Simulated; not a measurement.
# How the conductance of Ti/MgO/TiB2 changes with thickness, part 4 of 6

Wanted: T(E), the conductance and its decay constant for Ti/MgO/TiB2. The lower electrode is Ti hcp(0001), the upper one TiB2 AlB2(0001); the barrier is MgO rock salt(111) (Mg and Mg faces). In the first transport cell, after relaxation, the nearest pair of electrode and barrier is Ti–Mg at 3.08 Å, at a slant, at the lower face and B–Mg at 2.19 Å, along the normal, at the upper one. All share a net of side 2.93 Å, which strains the lower electrode by +0.0 %, the upper one by -3.3 % and the barrier by -2.5 %, against typed lattice constants near PBE's. The first steps treat the bulk electrodes alone.

PBE DFT, plane waves, PAW files (the session's first sound run).

So far, channels of the lower lead: step 5 (transmission over a wide range of energy) 0.593. Also transmission at the Fermi level (a spin, zone mean): step 5 1.5e-4.

**6. Conductance, atomic planes in the barrier 5, gap between the electrodes 9.68 Å**

Level of this step: PBE DFT, plane waves, PAW files; ballistic transmission by layer matching between semi-infinite leads.

System of this step: Ti/MgO/TiB2. The cell holds 39 atoms: 18 Ti, 3 Mg, 2 O and 16 B. Its edges and angles: a = 2.930 Å, b = 2.930 Å, c = 69.820 Å, α = 90.0°, β = 90.0°, γ = 120.0°. Regions: left electrode, 11 atoms (11 Ti); barrier, 5 atoms (3 Mg and 2 O); right electrode, 23 atoms (16 B and 7 Ti). Vacuum lies along c.

The conductance needs T(E) within ten thermal energies of the Fermi level, on steps under 1.5 kT, and a finer mesh (36×36), since the current can rest on few wavevectors.

Input file input.yaml:

```yaml
crystal:
  lattice:
    - [2.93, 0.0, 0.0]
    - [-1.465, 2.5374544331, 0.0]
    - [0.0, 0.0, 69.8196180714]
  atoms:
    - { symbol: Ti, position: [0.33333333, 0.66666667, 0.1002583542] }
    - { symbol: Ti, position: [0.0, 0.0, 0.1336794559] }
    - { symbol: Ti, position: [0.33333333, 0.66666667, 0.1671005576] }
    - { symbol: Ti, position: [0.0, 0.0, 0.2005216592] }
    - { symbol: Ti, position: [0.33333333, 0.66666667, 0.2339427609] }
    - { symbol: Ti, position: [0.0, 0.0, 0.2673638626] }
    - { symbol: Ti, position: [0.33333333, 0.66666667, 0.3007849643] }
    - { symbol: Ti, position: [0.0, 0.0, 0.3342060659] }
    - { symbol: Ti, position: [0.33333333, 0.66666667, 0.3676271676] }
    - { symbol: Ti, position: [0.0, 0.0, 0.4010482693] }
    - { symbol: Ti, position: [0.33333333, 0.66666667, 0.433301912] }
    - { symbol: Mg, position: [0.66666667, 0.33333333, 0.4701912856] }
    - { symbol: O, position: [0.0, 0.0, 0.4891108713] }
    - { symbol: Mg, position: [0.33333333, 0.66666667, 0.5062629433] }
    - { symbol: O, position: [0.66666667, 0.33333333, 0.5245287512] }
    - { symbol: Mg, position: [0.0, 0.0, 0.5417729579] }
    - { symbol: B, position: [0.0, 0.0, 0.5730814128] }
    - { symbol: B, position: [0.33333333, 0.66666667, 0.5708386282] }
    - { symbol: Ti, position: [0.66666667, 0.33333333, 0.594875328] }
    - { symbol: B, position: [0.0, 0.0, 0.6183265832] }
    - { symbol: B, position: [0.33333333, 0.66666667, 0.6183265832] }
    - { symbol: Ti, position: [0.66666667, 0.33333333, 0.6417778384] }
    - { symbol: B, position: [0.0, 0.0, 0.6652290936] }
    - { symbol: B, position: [0.33333333, 0.66666667, 0.6652290936] }
    - { symbol: Ti, position: [0.66666667, 0.33333333, 0.6886803488] }
    - { symbol: B, position: [0.0, 0.0, 0.7121316041] }
    - { symbol: B, position: [0.33333333, 0.66666667, 0.7121316041] }
    - { symbol: Ti, position: [0.66666667, 0.33333333, 0.7355828593] }
    - { symbol: B, position: [0.0, 0.0, 0.7590341145] }
    - { symbol: B, position: [0.33333333, 0.66666667, 0.7590341145] }
    - { symbol: Ti, position: [0.66666667, 0.33333333, 0.7824853697] }
    - { symbol: B, position: [0.0, 0.0, 0.8059366249] }
    - { symbol: B, position: [0.33333333, 0.66666667, 0.8059366249] }
    - { symbol: Ti, position: [0.66666667, 0.33333333, 0.8293878801] }
    - { symbol: B, position: [0.0, 0.0, 0.8528391353] }
    - { symbol: B, position: [0.33333333, 0.66666667, 0.8528391353] }
    - { symbol: Ti, position: [0.66666667, 0.33333333, 0.8762903906] }
    - { symbol: B, position: [0.0, 0.0, 0.8997416458] }
    - { symbol: B, position: [0.33333333, 0.66666667, 0.8997416458] }
kpoints:
  mp_grid: { grid: [12, 12, 1] }
scf:
  occupations: { method: fermi_dirac, width: 0.1 }
  max_iter: 150
hamiltonian:
  xc: pbe
output:
  transmission:
    kmesh: [36, 36]
    e_range: [-0.26, 0.27]
    de: 0.0375
    leads: [[4, 6], [27, 30]]
```

The run is started by

```bash
$ dft run input.yaml --threads 4 --pin off --max-ram 18432MiB --backend cpu --events-out ev --progress --plain --runs-dir out
```

Numbers of over 12 decimals in the logs are rounded to 6 here.

The program printed:

```text
[...]
Crystal: 39 atoms, lattice volume = 519.091 Å³
Basis set: ecut = 420 eV, 10037 PW (Γ)
Bands: 192, of which v1, the nominal top of the filled ones, is band 153 counted from 1 (152 counted from 0)
Symmetry: 6 space group operations
[...]
k-points: 19 of 144 (time reversal used)
[...]
SCF iter   1: F=—  HF=-54420.745441 eV  |F-HF|=—  |Δ(HF+E_count)|=         —  Δρ=2.76e-2  dr2=8.70e2  ethr=1.77e-3  ⟨swp⟩=10.3  Hψ=18186  notcnv=0
[...]
SCF iter  12: F=-54418.860184 eV  HF=-54418.860184 eV  |F-HF|=2.99e-8  |Δ(HF+E_count)|=   5.48e-8  Δρ=2.40e-6  dr2=6.66e-8  ethr=3.27e-11  ⟨swp⟩=18.6  Hψ=12077  notcnv=0
SCF 1 converged in 12 iterations: F = -54418.860184 eV  dr2 = 6.66e-8
[...]
transmission: 667 of 6604 steps passed
transmission: 1327 of 6604 steps passed
[...]
transmission: 6604 of 6604 steps passed
SCF converged after 12 iterations
Free energy (F): -54418.860184 eV
[...]
Internal energy: -54418.231529 eV  (E = F + TS)
E sigma→0 (E₀):  -54418.545856 eV
Entropy (-TS):   -0.628655 eV (-16.119 meV/atom)
Fermi energy:    10.630477 eV
[...]
--- Band table (eV; the first three rows and the last of 19) ---
  k-point 0: bands = [... 149 lower, 11.1320, 11.1320, 11.2293, 11.2890, 11.2906, 11.2906, 11.2977, 11.2977, ... 35 higher]
  k-point 1: bands = [... 149 lower, 11.0794, 11.1059, 11.1139, 11.1404, 11.1713, 11.2334, 11.2711, 11.3133, ... 35 higher]
  k-point 2: bands = [... 149 lower, 10.6644, 10.7027, 10.7629, 10.8470, 10.9860, 11.0060, 11.0143, 11.1602, ... 35 higher]
  k-point 18: bands = [... 149 lower, 9.7334, 9.9491, 10.1817, 10.3407, 10.4510, 10.4875, 10.5260, 10.6138, ... 35 higher]
--- Transmission ---
  basis      : 61 plane waves across, 52 finite elements along
  points     : 127, standing for a mesh of 36 x 36
  filling    : by the input's occupations and mesh, since the crystals that have channels conduct as metals do. If one of these is a semiconductor, that mesh has misplaced its level
[...]
filled         : 34.4 meV under the level at which it is neutral
    channels       : 6.481481e-1 a spin
    conductance    : 6.8049e14 S/m² at 300 K; may be off by some 0.1 % by where its bands' edges are placed, 5.0 % from the k-mesh, 4.0 % from the distance to neutral
    slowest decay  : 0.0083 /Å at (0.1389, 0.0833)
[...]
filled         : 89.7 meV under the level at which it is neutral
    channels       : 2.692901e-1 a spin
[...]
slowest decay  : 0.0240 /Å at (0.3889, 0.1389)
  junction   : crystal 0 to crystal 1, 18.20 to 49.60 Å
    transmission   : 6.785219e-4 a spin
    conductance    : 7.0071e11 S/m² at 300 K (7.3177e11 on every other point, 7.0527e11 on every other energy)
    error estimate : 0.7 % from the energy spacing and 11.5 % from band edges of the leads and from resonances (wavevectors taken as independent; lower de), 11.2 % from the k-mesh, 47.9 % from the steps of its leads' Hamiltonians or their offsets (lay more layers), 7.3 % from the distance to neutral
    resistance     : 1.4245e0 Ω µm² beyond half of each lead's own
```

It took 4.3 min on 4 threads of Arm Neoverse V1, shared host; peak memory 2.9 GiB.

This step gave:

```
free energy                                         : -54418.8602 eV
Fermi energy                                        : 10.63 eV
transmission at the Fermi level (a spin, zone mean) : 6.79e-4
channels of the lower lead                          : 0.6481
channels of the upper lead                          : 0.2693
ballistic conductance of the lower lead             : 6.80e14 S/m²
potential step in the upper lead                    : 32.7 meV
ballistic conductance of the upper lead             : 2.69e14 S/m²
junction conductance                                : 7.01e11 S/m²
error estimates by source, in the log's order       : 0.7, 11.5, 11.2, 47.9, 7.3 %
resistance-area product beyond the leads            : 1.425 Ω um²
```

One spin. Transmission, zone mean against energy, zero at the Fermi level:

| energy (eV) | transmission, zone mean |
| --- | --- |
| -0.260 | 3.3e-4 |
| -0.223 | 3.4e-4 |
| -0.185 | 3.8e-4 |
| -0.147 | 4.6e-4 |
| -0.110 | 4.9e-4 |
| -0.072 | 5.0e-4 |
| -0.035 | 6.3e-4 |
| 0.003 | 6.8e-4 |
| 0.040 | 7.2e-4 |
| 0.077 | 7.2e-4 |
| 0.115 | 7.1e-4 |
| 0.152 | 7.5e-4 |
| 0.190 | 8.4e-4 |
| 0.228 | 8.6e-4 |
| 0.265 | 9.3e-4 |

One spin. The open channels, zone mean by energy, zero at the Fermi level:

| energy (eV) | lower lead | upper lead |
| --- | --- | --- |
| -0.260 | 0.486 | 0.232 |
| -0.223 | 0.514 | 0.195 |
| -0.185 | 0.573 | 0.195 |
| -0.147 | 0.605 | 0.195 |
| -0.110 | 0.573 | 0.158 |
| -0.072 | 0.596 | 0.195 |
| -0.035 | 0.637 | 0.237 |
| 0.003 | 0.648 | 0.269 |
| 0.040 | 0.681 | 0.292 |
| 0.077 | 0.699 | 0.302 |
| 0.115 | 0.745 | 0.343 |
| 0.152 | 0.843 | 0.325 |
| 0.190 | 0.931 | 0.382 |
| 0.228 | 0.981 | 0.387 |
| 0.265 | 1.05 | 0.428 |

Transmission over k1 and k2. At 0.0025 eV from the Fermi level.

Values in units of 1e-2, 12 rows by 16 columns, each cell a mean:
```
0.0 0.0 0.0 0.0 0.0 0.0 0.0 0.0 0.0 0.0 0.1 0.0 0.0 0.0 0.1 0.0
0.0 0.0 0.0 0.0 0.0 0.0 0.0 0.0 0.0 0.0 0.1 0.0 0.0 0.0 0.0 0.1
0.0 0.0 0.0 0.0 0.0 0.0 0.0 0.0 0.0 0.0 0.0 0.0 0.0 0.0 0.0 0.0
0.0 0.0 0.0 0.0 0.0 0.0 0.0 0.0 0.0 0.0 0.0 0.0 0.0 0.0 0.1 0.1
0.0 0.0 0.0 0.0 0.0 0.1 0.6 1.0 0.4 0.1 0.0 0.0 0.0 0.0 0.0 0.0
0.0 0.0 0.0 0.0 0.0 0.0 0.9 1.3 1.2 0.9 0.0 0.0 0.0 0.0 0.0 0.0
0.0 0.0 0.0 0.0 0.0 0.0 0.2 1.1 1.3 1.3 0.5 0.0 0.0 0.0 0.0 0.0
0.1 0.1 0.1 0.0 0.0 0.0 0.0 0.0 0.2 0.5 0.0 0.0 0.0 0.0 0.0 0.0
0.0 0.0 0.0 0.0 0.0 0.0 0.0 0.0 0.0 0.0 0.0 0.0 0.0 0.0 0.0 0.0
0.0 0.0 0.0 0.0 0.0 0.0 0.0 0.0 0.0 0.0 0.0 0.0 0.0 0.0 0.0 0.0
0.1 0.1 0.0 0.0 0.0 0.1 0.0 0.0 0.0 0.0 0.0 0.0 0.0 0.0 0.0 0.0
0.0 0.0 0.1 0.0 0.0 0.1 0.0 0.0 0.0 0.0 0.0 0.0 0.0 0.0 0.0 0.0
```
Columns: k1 (b1) from -0.5 to 0.472; rows upwards: k2 (b2) from -0.5 to 0.472.

G = 7.0e11 S/m² (1/G = 1.43 Ω µm²). The largest error estimate is 48 %, from the leads' potential steps. In the worse lead the potential repeats within 53 meV, which the program flags as too much for a lead, so G carries that doubt. By hand, Landauer's formula with T at one energy: G = (e²/h) ΣT / A = 3.874e-5 S × 0.00136 / 7.435 Å² = 7.1e11 S/m², with T summed over both spins. The printed value averages T over the Fermi window and is 0.99 times this.

**7. Conductance on a fine mesh, 41 atoms**

System of this step: Ti/MgO/TiB2. The cell holds 41 atoms: 18 Ti, 4 Mg, 3 O and 16 B. Cell: a = 2.930 Å, b = 2.930 Å, c = 72.298 Å, α = 90.0°, β = 90.0°, γ = 120.0°. Regions: left electrode, 11 atoms (11 Ti); barrier, 7 atoms (4 Mg and 3 O); right electrode, 23 atoms (16 B and 7 Ti). Vacuum lies along c.

Barrier layers are added or taken out in the middle, and the relaxed faces stay.

Input file input.yaml:

```yaml
crystal:
  lattice:
    - [2.93, 0.0, 0.0]
    - [-1.465, 2.5374544331, 0.0]
    - [0.0, 0.0, 72.2980435335]
  atoms:
    - { symbol: Ti, position: [0.33333333, 0.66666667, 0.0968214305] }
    - { symbol: Ti, position: [0.0, 0.0, 0.1290968344] }
    - { symbol: Ti, position: [0.33333333, 0.66666667, 0.1613722383] }
    - { symbol: Ti, position: [0.0, 0.0, 0.1936476422] }
    - { symbol: Ti, position: [0.33333333, 0.66666667, 0.225923046] }
    - { symbol: Ti, position: [0.0, 0.0, 0.2581984499] }
    - { symbol: Ti, position: [0.33333333, 0.66666667, 0.2904738538] }
    - { symbol: Ti, position: [0.0, 0.0, 0.3227492577] }
    - { symbol: Ti, position: [0.33333333, 0.66666667, 0.3550246615] }
    - { symbol: Ti, position: [0.0, 0.0, 0.3873000654] }
    - { symbol: Ti, position: [0.33333333, 0.66666667, 0.4184480316] }
    - { symbol: Mg, position: [0.66666667, 0.33333333, 0.4540728128] }
    - { symbol: O, position: [0.0, 0.0, 0.4723438223] }
    - { symbol: Mg, position: [0.33333333, 0.66666667, 0.4889079098] }
    - { symbol: O, position: [0.66666667, 0.33333333, 0.5065876789] }
    - { symbol: Mg, position: [0.0, 0.0, 0.523188581] }
    - { symbol: O, position: [0.33333333, 0.66666667, 0.5408282247] }
    - { symbol: Mg, position: [0.66666667, 0.33333333, 0.5574812885] }
    - { symbol: B, position: [0.66666667, 0.33333333, 0.5877164685] }
    - { symbol: B, position: [0.0, 0.0, 0.5855505681] }
    - { symbol: Ti, position: [0.33333333, 0.66666667, 0.6087632737] }
    - { symbol: B, position: [0.66666667, 0.33333333, 0.6314106041] }
    - { symbol: B, position: [0.0, 0.0, 0.6314106041] }
    - { symbol: Ti, position: [0.33333333, 0.66666667, 0.6540579346] }
    - { symbol: B, position: [0.66666667, 0.33333333, 0.676705265] }
    - { symbol: B, position: [0.0, 0.0, 0.676705265] }
    - { symbol: Ti, position: [0.33333333, 0.66666667, 0.6993525954] }
    - { symbol: B, position: [0.66666667, 0.33333333, 0.7219999259] }
    - { symbol: B, position: [0.0, 0.0, 0.7219999259] }
    - { symbol: Ti, position: [0.33333333, 0.66666667, 0.7446472563] }
    - { symbol: B, position: [0.66666667, 0.33333333, 0.7672945868] }
    - { symbol: B, position: [0.0, 0.0, 0.7672945868] }
    - { symbol: Ti, position: [0.33333333, 0.66666667, 0.7899419172] }
    - { symbol: B, position: [0.66666667, 0.33333333, 0.8125892477] }
    - { symbol: B, position: [0.0, 0.0, 0.8125892477] }
    - { symbol: Ti, position: [0.33333333, 0.66666667, 0.8352365781] }
    - { symbol: B, position: [0.66666667, 0.33333333, 0.8578839086] }
    - { symbol: B, position: [0.0, 0.0, 0.8578839086] }
    - { symbol: Ti, position: [0.33333333, 0.66666667, 0.880531239] }
    - { symbol: B, position: [0.66666667, 0.33333333, 0.9031785695] }
    - { symbol: B, position: [0.0, 0.0, 0.9031785695] }
kpoints:
  mp_grid: { grid: [12, 12, 1] }
scf:
  occupations: { method: fermi_dirac, width: 0.1 }
  max_iter: 150
hamiltonian:
  xc: pbe
output:
  transmission:
    kmesh: [36, 36]
    e_range: [-0.26, 0.27]
    de: 0.0375
    leads: [[4, 6], [29, 32]]
```

The program printed:

```text
[...]
Crystal: 41 atoms, lattice volume = 537.517 Å³
Basis set: ecut = 420 eV, 10393 PW (Γ)
Bands: 202, of which v1, the nominal top of the filled ones, is band 161 counted from 1 (160 counted from 0)
Symmetry: 6 space group operations
[...]
k-points: 19 of 144 (time reversal used)
[...]
SCF iter   1: F=—  HF=-56914.784089 eV  |F-HF|=—  |Δ(HF+E_count)|=         —  Δρ=2.69e-2  dr2=8.20e2  ethr=1.77e-3  ⟨swp⟩=9.9  Hψ=19647  notcnv=0
[...]
SCF iter  13: F=-56912.959655 eV  HF=-56912.959655 eV  |F-HF|=1.94e-8  |Δ(HF+E_count)|=   1.15e-8  Δρ=1.36e-6  dr2=2.78e-8  ethr=3.11e-11  ⟨swp⟩=12.1  Hψ=11547  notcnv=0
SCF 1 converged in 13 iterations: F = -56912.959655 eV  dr2 = 2.78e-8
[...]
transmission: 699 of 6985 steps passed
transmission: 1398 of 6985 steps passed
[...]
transmission: 6985 of 6985 steps passed
SCF converged after 13 iterations
Free energy (F): -56912.959655 eV
[...]
Internal energy: -56912.331854 eV  (E = F + TS)
E sigma→0 (E₀):  -56912.645754 eV
Entropy (-TS):   -0.627801 eV (-15.312 meV/atom)
Fermi energy:    10.690666 eV
[...]
--- Band table (eV; the first three rows and the last of 19) ---
  k-point 0: bands = [... 157 lower, 11.1912, 11.1912, 11.2786, 11.3491, 11.3509, 11.3509, 11.3579, 11.3579, ... 37 higher]
  k-point 1: bands = [... 157 lower, 11.1397, 11.1661, 11.1742, 11.2008, 11.2316, 11.2938, 11.3307, 11.3735, ... 37 higher]
  k-point 2: bands = [... 157 lower, 10.7248, 10.7630, 10.8234, 10.9073, 11.0462, 11.0667, 11.0749, 11.2208, ... 37 higher]
  k-point 18: bands = [... 157 lower, 9.7948, 10.0093, 10.2448, 10.4047, 10.5113, 10.5477, 10.5865, 10.6741, ... 37 higher]
--- Transmission ---
  basis      : 61 plane waves across, 55 finite elements along
  points     : 127, standing for a mesh of 36 x 36
[...]
filled         : 34.4 meV under the level at which it is neutral
    channels       : 6.481481e-1 a spin
[...]
slowest decay  : 0.0084 /Å at (0.1389, 0.0833)
[...]
filled         : 89.5 meV under the level at which it is neutral
    channels       : 2.692901e-1 a spin
[...]
slowest decay  : 0.0239 /Å at (0.3889, 0.1389)
  junction   : crystal 0 to crystal 1, 18.20 to 52.08 Å
    transmission   : 1.398246e-4 a spin
[...]
resistance     : 6.8569e0 Ω µm² beyond half of each lead's own
```

It took 5 min on 4 threads; peak memory 3.1 GiB; 18 min of CPU time.

Numbers from this step:

| Property | Result |
| --- | --- |
| free energy | -56912.9597 eV |
| Fermi energy | 10.69 eV |
| transmission at the Fermi level (a spin, zone mean) | 1.40e-4 |
| potential step in the upper lead | 32 meV |
| junction conductance | 1.46e11 S/m² |
| error estimates by source, in the log's order | 2, 0.1, 9.4, 45.8, 16.7 % |
| resistance-area product beyond the leads | 6.857 Ω um² |

One spin. The transmission, zone mean by energy, zero at the Fermi level:

| energy (eV) | transmission, zone mean |
| --- | --- |
| -0.260 | 4.7e-5 |
| -0.223 | 5.1e-5 |
| -0.185 | 6.2e-5 |
| -0.147 | 7.9e-5 |
| -0.110 | 9.0e-5 |
| -0.072 | 1.0e-4 |
| -0.035 | 1.3e-4 |
| 0.003 | 1.4e-4 |
| 0.040 | 1.6e-4 |
| 0.077 | 1.6e-4 |
| 0.115 | 1.7e-4 |
| 0.152 | 1.7e-4 |
| 0.190 | 1.8e-4 |
| 0.228 | 1.8e-4 |
| 0.265 | 1.9e-4 |

One spin. The open channels, zone mean by energy, zero at the Fermi level:

(Unchanged from step 6.)

Transmission over k1 and k2. At 0.0025 eV from the Fermi level; zeros and values more than six decades under the largest are shown at that floor.

log10 of the mean of each cell; the least values stand at a floor. Values, 12 rows by 16 columns:
```
-8.4 -8.4 -8.4 -6.7 -7.3 -6.8 -8.4 -8.4 -8.4 -8.4 -4.7 -5.2 -8.4 -5.3 -4.7 -5.7
-8.4 -8.4 -8.4 -8.4 -8.4 -8.4 -8.4 -8.4 -8.4 -8.4 -4.9 -5.3 -8.4 -8.4 -6.8 -4.8
-6.6 -8.4 -8.4 -8.4 -8.4 -8.4 -8.4 -8.4 -8.4 -8.4 -8.4 -6.6 -8.4 -8.4 -8.4 -8.4
-6.6 -8.4 -8.4 -8.4 -8.4 -8.4 -4.6 -5.9 -8.4 -8.4 -8.4 -8.4 -6.7 -5.3 -4.7 -4.7
-8.4 -8.4 -8.4 -8.4 -4.6 -4.1 -3.0 -2.7 -3.1 -3.9 -4.9 -8.4 -8.4 -8.4 -8.4 -8.4
-8.4 -8.4 -8.4 -8.4 -8.4 -4.1 -2.7 -2.5 -2.5 -2.7 -8.4 -8.4 -8.4 -8.4 -8.4 -8.4
-8.4 -8.4 -8.4 -8.4 -8.4 -8.4 -3.4 -2.6 -2.5 -2.5 -3.1 -5.9 -8.4 -8.4 -8.4 -8.4
-5.0 -4.7 -4.9 -8.4 -8.4 -8.4 -4.6 -8.4 -3.3 -3.1 -8.4 -4.6 -8.4 -8.4 -8.4 -8.4
-6.7 -6.4 -6.5 -6.5 -8.4 -8.4 -8.4 -8.4 -8.4 -4.9 -4.9 -8.4 -8.4 -8.4 -8.4 -6.7
-6.8 -8.4 -8.4 -8.4 -7.1 -6.6 -8.4 -8.4 -8.4 -8.4 -8.4 -8.4 -8.4 -8.4 -8.4 -6.7
-5.0 -4.8 -7.0 -8.4 -6.9 -4.6 -8.4 -8.4 -8.4 -8.4 -8.4 -8.4 -8.4 -8.4 -8.4 -8.4
-8.4 -5.4 -4.9 -7.0 -7.2 -4.8 -8.4 -8.4 -8.4 -8.4 -8.4 -6.6 -6.7 -7.2 -8.4 -8.4
```
Columns: k1 (b1) from -0.5 to 0.472; rows upwards: k2 (b2) from -0.5 to 0.472.

G = 1.5e11 S/m² (1/G = 6.86 Ω µm²), 0.21 times the step before of this kind. The largest error estimate is 46 %, from the leads' potential steps. In the worse lead the potential repeats within 53 meV, which the program flags as too much for a lead, so G carries that doubt.

(Part 4 of 6 ends here.)

[Logs are printed without paths, hosts, clocks, repeated set-up lines and the standing remarks that a program may print on its own settings, such as how far it seeks lower states.]

[Hosts, paths, dates, database ids (printed as entryN), source tags and the programs' standing remarks are cut or masked in the printed files.]
